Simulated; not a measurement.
A calculation with the unnamed code. Plane-wave DFT: natural occupations of the f shells on orthogonalised atomic orbitals at the end of the run, rising, by spin; atoms or cell relaxed as the task says.

```
cell
1.0
    -3.9566   -3.9566    0.0000
     3.9566   -3.9566    0.0000
     0.0000    0.0000    9.8492
Gd Cu Si
4 8 8
Direct
  0.5000 0.5000 0.0000
  0.5000 0.0000 0.5000
  0.0000 0.0000 0.0000
  0.0000 0.5000 0.5000
  0.2500 0.2500 0.2500
  0.2500 0.7500 0.7500
  0.7500 0.7500 0.2500
  0.7500 0.2500 0.7500
  0.2500 0.7500 0.2500
  0.2500 0.2500 0.7500
  0.7500 0.2500 0.2500
  0.7500 0.7500 0.7500
  0.5000 0.5000 0.3807
  0.5000 0.0000 0.8807
  0.0000 0.0000 0.3807
  0.0000 0.5000 0.8807
  0.5000 0.5000 0.6193
  0.5000 0.0000 0.1193
  0.0000 0.0000 0.6193
  0.0000 0.5000 0.1193
```

Starting moments (μB): Gd number 1 7.65, Gd number 2 7.65, Gd number 3 7.65, Gd number 4 7.65; others 0.

| quantity | value |
| --- | --- |
| cell charge | 0 e |
| spin | collinear |
| scf start | atoms |
| lower state search | off |
| functional | PBEsol |
| wave cutoff | 420 eV |
| k mesh | 4, 4, 2 |
| k shift | 0.5, 0.5, 0.5 mesh steps |
| gaussian smearing | 0.05 eV |
| task | single point |

Question: How are the f shells occupied at the end?

Answer: 

| shell atom | shell element | shell spin | shell occupation 1 (e) | shell occupation 2 (e) | shell occupation 3 (e) | shell occupation 4 (e) | shell occupation 5 (e) | shell occupation 6 (e) | shell occupation 7 (e) |
| --- | --- | --- | --- | --- | --- | --- | --- | --- | --- |
| 1 | Gd | up | 1 | 1 | 1 | 1 | 1 | 1 | 1 |
| 1 | Gd | down | 0.01 | 0.01 | 0.02 | 0.02 | 0.02 | 0.03 | 0.03 |
| 2 | Gd | up | 1 | 1 | 1 | 1 | 1 | 1 | 1 |
| 2 | Gd | down | 0.01 | 0.01 | 0.02 | 0.02 | 0.02 | 0.03 | 0.03 |
| 3 | Gd | up | 1 | 1 | 1 | 1 | 1 | 1 | 1 |
| 3 | Gd | down | 0.01 | 0.01 | 0.02 | 0.02 | 0.02 | 0.03 | 0.03 |
| 4 | Gd | up | 1 | 1 | 1 | 1 | 1 | 1 | 1 |
| 4 | Gd | down | 0.01 | 0.01 | 0.02 | 0.02 | 0.02 | 0.03 | 0.03 |

Caveats: Gd without a U keeps its half-filled shell, but its 4f levels lie too near the Fermi level; occupations loosely converged; open f or d shells may hold a state above the lowest.

Wall-clock times: PBEsol single point (20 atoms), 8.7 s; PBEsol cell relaxation (2 runs, 5 atoms), 26 to 51 s each. They ran on 8 threads of Arm Neoverse V1. Launch command: `dft run input.yaml --threads 8 --pin off --max-ram 14336MiB --backend cpu --events-out ev --progress --plain --runs-dir out`. Each time covers all that its run computed. The hosts were shared with other jobs. The program was a development build.
